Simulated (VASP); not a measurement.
MoSe2, 3 atoms in the cell. It takes space group R-3m (No. 166, trigonal). Conventional cell: a = 3.286 Å, b = 3.286 Å, c = 19.457 Å, α = 90.00°, β = 90.00°, γ = 120.00°. Mo (site symmetry -3m) is surrounded by 6 Se at 2.55 Å. Se (site symmetry 3m) is surrounded by 3 Mo at 2.55 Å. The cell was built by a generator and needn't be a form met in nature.

* Program: VASP 6.6.1
* Task: single point
* Functional: PBE
* Potentials or basis: VASP PAW PBE potentials, release 64 (Mo_sv, Se)
* Cutoff: 520 eV
* k mesh: 8 × 8 × 8
* Occupations: fermi-dirac, width 0.02 eV
* Spin: no spin polarisation
* Dipole correction: no
* Further INCAR settings: ALGO = Normal; EDIFF = 1e-06; NBANDS = 20

Potentials or basis: VASP PAW PBE potentials, release 64 (Mo_sv, Se).

Command:

```sh
$ cat potpaw_PBE.64/Mo_sv/POTCAR potpaw_PBE.64/Se/POTCAR > POTCAR
$ mpirun -np 1 vasp_std > vasp.out
```

Hardware: 1 thread of Intel(R) Xeon(R) 6975P-C (Granite Rapids), on a shared host.

Q: How long does it take, and how much memory?

A: Wall time 2.2 min on 1 thread of Intel(R) Xeon(R) 6975P-C (Granite Rapids), with other jobs on the host, peak memory 0.37 GiB. Counts: scf iterations 14, k points 65.
